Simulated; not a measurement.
LaF₃: energy above given cell and pressure against volume ratio

All results are calculated. Plane-wave density functional theory, PAW datasets, Gaussian smearing 0.05 eV: equation of state, the given zero-pressure cell scaled in volume with shape and atoms relaxed.

The cell before it is scaled or strained (space group P6_3/mmc, No. 194):
```
cell vectors (Å)
   4.1913     0.0000     0.0000
  -2.0956     3.6298     0.0000
   0.0000     0.0000     7.3741
atoms (fractions of the cell vectors)
La  0.33330  0.66670  0.25000
La  0.66670  0.33330  0.75000
F   0.00000  0.00000  0.25000
F   0.00000  0.00000  0.75000
F   0.33330  0.66670  0.92110
F   0.66670  0.33330  0.42110
F   0.66670  0.33330  0.07890
F   0.33330  0.66670  0.57890
```

Settings of every row: functional BLYP; exact exchange fraction 0; fraction rule fixed; exchange screening 0 Å⁻¹; dispersion D3(BJ); spin treatment none; moment partition spheres; spin axis none; wave cutoff 420 eV; k mesh 6x6x4.

Atom hubbard u: 0 on all atoms.

Limits: no spin-orbit coupling, which matters for these elements.

| row | volume ratio | V (Å³/atom) | energy above given cell (meV per atom) | pressure (GPa) |
| --- | --- | --- | --- | --- |
| 1 | 0.96 | 13.462 | 8.42 | 5.01 |
| 2 | 0.98 | 13.743 | 1.99 | 2.37 |
| 3 | 1 | 14.023 | 0 | 0 |
| 4 | 1.02 | 14.304 | ? | ? |
| 5 | 1.04 | 14.584 | 7.14 | -3.98 |

Question: what energy above given cell and pressure should row 4 give?

Worked fit of energy above given cell. Take u = (V_r/V)^(2/3) − 1 with V_r = 13.883 Å³ an atom, which is twice the finite (Eulerian) strain; such expansions in the strain, on which the Birch-Murnaghan equation of state is built, carry the rest volume and the bulk modulus. The shown rows have u = 0.02074, 0.00678, -0.00667, -0.03231. Least squares give energy above given cell = 0.49 + 151.92 × u + 11077.3 × u² meV per atom; a straight line predicts inner rows, each left out in turn, worse (root mean square 4.9 against 0.079 meV per atom). The rows lie off it by 0.01, -0.04, 0.03, -0.01. Its lowest point lies at u = -0.0069, or V = 14.03 Å³ an atom, and the curvature there gives the bulk modulus with shape and atoms relaxed, B = (4/9)(1 + u)² E″(u)/V = 111 GPa. The withheld row has u = -0.01972, so the fit gives 0.49 + 151.92 × (-0.01972) + 11077.3 × (-0.01972)² = 1.80 meV per atom.

The calculation gave 1.82 meV per atom. The fit lies 0.02 meV per atom (1.1 % of the value, 0.24 % of the column's range) below it; its largest miss of a shown row is 0.04 meV per atom.

Worked fit of pressure. Take u = (V_r/V)^(2/3) − 1 with V_r = 13.883 Å³ an atom, which is twice the finite (Eulerian) strain; such expansions in the strain, on which the Birch-Murnaghan equation of state is built, carry the rest volume and the bulk modulus. The shown rows have u = 0.02074, 0.00678, -0.00667, -0.03231. Least squares give pressure = 1.152 + 175.46 × u + 514.4 × u² GPa; a straight line predicts inner rows, each left out in turn, worse (root mean square 0.23 against 0.011 GPa). All shown rows lie on it to the printed digit. The pressure vanishes at u = -0.0067, or V = 14.02 Å³ an atom, and there the bulk modulus with shape and atoms relaxed is B = −V dP/dV = (2/3)(1 + u) dP/du = 112 GPa. The withheld row has u = -0.01972, so the fit gives 1.152 + 175.46 × (-0.01972) + 514.4 × (-0.01972)² = -2.11 GPa.

The calculation gave -2.1 GPa. The fit lies 0.01 GPa (0.11 % of the column's range) below it, one unit of the last digit.

Timing: 5 of the runs behind this (inputs of 8 atoms) needed 3.2 to 3.7 s of wall time each (median 3.6 s), on 8 threads of Arm Neoverse V2. Launch command: `dft run input.yaml --threads 8 --pin off --max-ram 12288MiB --backend cpu --events-out ev --progress --plain --runs-dir out`. The hosts were shared, and the program was a development build.
